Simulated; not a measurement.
# Where N_i (6-fold void) puts its levels in the gap of AlN (P6_3mc)

Charge states of N_i (6-fold void) in AlN (P6_3mc), set against the band edges. Model: a cell of 72 host atoms with 1 N put in.

Main program and level: unnamed code; place-levels on r2SCAN runs: charge-transition levels and formation energies with image-charge correction and potential alignment at the atomic sites; PAW set soft_1.

### 1. Starting point

The cell holds 73 atoms: 36 Al and 37 N. Its edges and angles: a = 9.320 Å, b = 9.320 Å, c = 9.956 Å, α = 90.0°, β = 90.0°, γ = 120.0°. It derives from AlN (space group P6_3mc). Nearest the centre at fractional (0.768, 0.717, 0.095): N73 at 0.00 Å, N71 at 1.82 Å, Al65 at 1.82 Å, Al62 at 1.82 Å, N60 at 1.82 Å, Al70 at 1.82 Å, N68 at 1.82 Å, N39 at 2.78 Å.

Structure file:

```xyz
73
Lattice="9.3196 0.0000 0.0000 -4.6598 8.0710 0.0000 0.0000 0.0000 9.9565" Properties=species:S:1:pos:R:3 pbc="T T T"
Al    1.5533    0.8968    2.4852
Al    0.0000    1.7936    4.9743
N     1.5533    0.8968    4.3848
N     0.0000    1.7936    1.8957
Al    1.5533    0.8968    7.4634
Al    0.0000    1.7936    9.9525
N     1.5533    0.8968    9.3631
N     0.0000    1.7936    6.8739
Al    0.0000    3.5871    2.4852
Al   -1.5533    4.4839    4.9743
N     0.0000    3.5871    4.3848
N    -1.5533    4.4839    1.8957
Al    0.0000    3.5871    7.4634
Al   -1.5533    4.4839    9.9525
N     0.0000    3.5871    9.3631
N    -1.5533    4.4839    6.8739
Al   -1.5533    6.2774    2.4852
Al   -3.1065    7.1742    4.9743
N    -1.5533    6.2774    4.3848
N    -3.1065    7.1742    1.8957
Al   -1.5533    6.2774    7.4634
Al   -3.1065    7.1742    9.9525
N    -1.5533    6.2774    9.3631
N    -3.1065    7.1742    6.8739
Al    4.6598    0.8968    2.4852
Al    3.1065    1.7936    4.9743
N     4.6598    0.8968    4.3848
N     3.1065    1.7936    1.8957
Al    4.6598    0.8968    7.4634
Al    3.1065    1.7936    9.9525
N     4.6598    0.8968    9.3631
N     3.1065    1.7936    6.8739
Al    3.1065    3.5871    2.4852
Al    1.5533    4.4839    4.9743
N     3.1065    3.5871    4.3848
N     1.5533    4.4839    1.8957
Al    3.1065    3.5871    7.4634
Al    1.5533    4.4839    9.9525
N     3.1065    3.5871    9.3631
N     1.5533    4.4839    6.8739
Al    1.5533    6.2774    2.4852
Al    0.0000    7.1742    4.9743
N     1.5533    6.2774    4.3848
N     0.0000    7.1742    1.8957
Al    1.5533    6.2774    7.4634
Al    0.0000    7.1742    9.9525
N     1.5533    6.2774    9.3631
N     0.0000    7.1742    6.8739
Al    7.7663    0.8968    2.4852
Al    6.2130    1.7936    4.9743
N     7.7663    0.8968    4.3848
N     6.2130    1.7936    1.8957
Al    7.7663    0.8968    7.4634
Al    6.2130    1.7936    9.9525
N     7.7663    0.8968    9.3631
N     6.2130    1.7936    6.8739
Al    6.2130    3.5871    2.4852
Al    4.6598    4.4839    4.9743
N     6.2130    3.5871    4.3848
N     4.6598    4.4839    1.8957
Al    6.2130    3.5871    7.4634
Al    4.6598    4.4839    9.9525
N     6.2130    3.5871    9.3631
N     4.6598    4.4839    6.8739
Al    4.6598    6.2774    2.4852
Al    3.1065    7.1742    4.9743
N     4.6598    6.2774    4.3848
N     3.1065    7.1742    1.8957
Al    4.6598    6.2774    7.4634
Al    3.1065    7.1742    9.9525
N     4.6598    6.2774    9.3631
N     3.1065    7.1742    6.8739
N     3.8169    5.7908    0.9459
```

The host's dielectric constants go in as inputs: (4.49, 4.49, 4.72) for the electrons alone, (8.15, 8.15, 9.65) with the ions, computed on the host (DFPT, PBEsol, on the r2SCAN cell), and a cell off the functional's own equilibrium shifts the ionic part.

The cell's shortest repeat is 9.3 Å.

### 2. Charge states

A transition level is the Fermi level at which two charge states cost the same, so each charge needs its own total energy, at its own relaxed structure.

Each atom starts 0.05 Å or so off its site in a random direction: a symmetric start keeps its symmetry, and would miss off-centre moves and Jahn–Teller distortions. Forces are taken at one point at (¼, ¼, ¼). The cell holds 3 electrons more than the neutral one, with a uniform background that keeps it neutral on the whole.

The sampling was tested on the host first: at the k-points planned (1x1x1 shifted 0.25 0.25 0.25) its energy lies -0.014 eV an atom from the dense-mesh value, under the bound of 0.02 eV set for this test; that bounds the host's error, not the defect's.

One state's input; the others differ in charge, spin, start and seed, and in occupations where the table says so.

qm3.relax/input.yaml

```yaml
crystal:
  lattice:
    - [3.10652185, 3.0e-08, 0.0]
    - [-1.55326095, 2.69032682, 0.0]
    - [0.0, 0.0, 4.97823886]
  atoms:
    - { symbol: Al, position: [0.66666667, 0.33333333, 0.49920333] }
    - { symbol: Al, position: [0.33333333, 0.66666667, 0.99920333] }
    - { symbol: "N", position: [0.66666667, 0.33333333, 0.88079667] }
    - { symbol: "N", position: [0.33333333, 0.66666667, 0.38079667] }
  supercell: [3, 3, 2]
  defects:
    - { interstitial: { symbol: "N", position: [0.768304, 0.717485, 0.095] } }
total_charge: -3
basis:
  ecutwfc: 500
  xc_grid: 2
hamiltonian:
  xc: r2scan
  pseudopotentials: { kind: paw, paw: { folder: soft_1 } }
kpoints:
  mp_grid: { grid: [1, 1, 1], shift: [0.25, 0.25, 0.25] }
scf:
  occupations: { method: fixed }
  max_iter: 80
output:
  forces: true
  charged_corrections: { epsilon: [4.49, 4.49, 4.72], static_epsilon: [8.15, 8.15, 9.65] }
relax:
  f_tol: 0.02
  max_steps: 80
  random_displacement: { amplitude: 0.05, seed: 4077 }
checkpoint:
  write: "../qm3.relax.run"
  compress: false
  write_wavefunctions: true
  write_every: 100000
```

On the command line:

```sh
$ dft run input.yaml --threads 4 --pin off --max-ram 15073MiB --backend cpu --events-out ev --progress --plain --runs-dir out
```

Defect states can disperse in a cell of this size, so the energy is taken again at a 2×2×2 shifted mesh, on the relaxed structure.

The run of this state that the levels use, under r2SCAN:

qm3.point/input.yaml

```yaml
crystal:
  checkpoint: "../qm3.relax.run"
  host: checkpoint
total_charge: -3
basis:
  ecutwfc: 500
  xc_grid: 2
hamiltonian:
  xc: r2scan
  pseudopotentials: { kind: paw, paw: { folder: soft_1 } }
kpoints:
  mp_grid: { grid: [2, 2, 2], shift: [0.5, 0.5, 0.5] }
scf:
  occupations: { method: fermi_dirac, width: 0.01 }
  max_iter: 80
output:
  forces: true
  eigenvalues: true
  charged_corrections:
    epsilon: [4.49, 4.49, 4.72]
    static_epsilon: [8.15, 8.15, 9.65]
    defect_position: [0.768304, 0.717485, 0.095]
  eigenstates: { localisation: true }
  populations: true
checkpoint:
  read: "../qm3.relax.run"
  write: "../qm3.point.run"
  compress: false
  write_wavefunctions: false
  write_every: 100000
```

Relaxations under r2SCAN at one point at (¼, ¼, ¼); times on 4 threads of Arm Neoverse V1, shared host:

| charge | moment (μB) | occupations | outcome | steps | largest displacement against the far atoms (Å) | time |
| --- | --- | --- | --- | --- | --- | --- |
| −3 | 0 | fixed | converged | 8 | 0.83 | 2 min |
| −3 | 2 | fixed | converged | 14 | 0.59 | 6.8 min |
| −2 | 1 | fixed | converged | 11 | 0.59 | 5.2 min |
| −1 | 0 | fixed | converged | 11 | 1.11 | 2.3 min |
| −1 | 2 | fixed | converged | 27 | 0.84 | 12 min |
| 0 | 1 | fixed | converged | 15 | 1.17 | 7.1 min |
| +1 | 0 | fixed | converged | 22 | 1.25 | 4.7 min |
| +1 | 2 | fixed | converged | 12 | 1.23 | 5.8 min |

Single points under r2SCAN at a 2×2×2 shifted mesh; times on 4 threads of Arm Neoverse V1, shared host:

| charge | moment (μB) | occupations | outcome | time |
| --- | --- | --- | --- | --- |
| −3 | 0 | fermi-dirac | converged | 79 s |
| −3 | 2 | fermi-dirac | converged | 3 min |
| −2 | 1 | fermi-dirac | converged | 3.2 min |
| −1 | 0 | fermi-dirac | converged | 83 s |
| −1 | 2 | fermi-dirac | converged | 3.5 min |
| 0 | 1 | fermi-dirac | converged | 3.1 min |
| +1 | 0 | fermi-dirac | converged | 84 s |
| +1 | 2 | fermi-dirac | converged | 3 min |

Distances (Å) from N73 to the nearest atoms after relaxation with r2SCAN:

| charge | moment (μB) | 1. | 2. | 3. | 4. | 5. | 6. |
| --- | --- | --- | --- | --- | --- | --- | --- |
| −3 | 0 | Al 1.90 | Al 1.90 | Al 1.90 | Al 2.06 | Al 2.06 | Al 2.07 |
| −3 | 2 | Al 1.80 | Al 1.80 | Al 1.93 | Al 2.04 | N 2.24 | N 2.32 |
| −2 | 1 | Al 1.80 | Al 1.80 | Al 1.93 | Al 2.04 | N 2.23 | N 2.32 |
| −1 | 0 | N 1.50 | Al 1.75 | Al 1.98 | Al 1.98 | Al 2.03 | N 2.44 |
| −1 | 2 | Al 1.85 | Al 1.89 | Al 1.89 | N 2.25 | N 2.25 | N 2.33 |
| 0 | 1 | N 1.38 | Al 1.84 | Al 1.85 | Al 2.11 | Al 2.34 | N 2.63 |
| +1 | 0 | N 1.28 | Al 1.86 | Al 1.86 | Al 2.55 | N 2.68 | Al 2.69 |
| +1 | 2 | N 1.28 | Al 1.87 | Al 1.87 | Al 2.54 | Al 2.72 | N 2.74 |

(Part 1 of 3 ends here.)

[Logs are printed without paths, hosts, clocks, repeated set-up lines and the standing remarks that a program may print on its own settings, such as how far it seeks lower states.]

[Hosts, paths, dates, database ids (printed as entryN), source tags and the programs' standing remarks are cut or masked in the printed files.]

[Where a table of states has a column of steps, it counts the stored structures, which are thinned; the runs took as many ionic steps or more.]

[A defect's name tells the site on which it was built; relaxed atoms can leave that site.]

[For some hosts the program warned that the k-mesh of the response run may be too coarse for force constants and the static dielectric constant; such warnings are not shown here.]
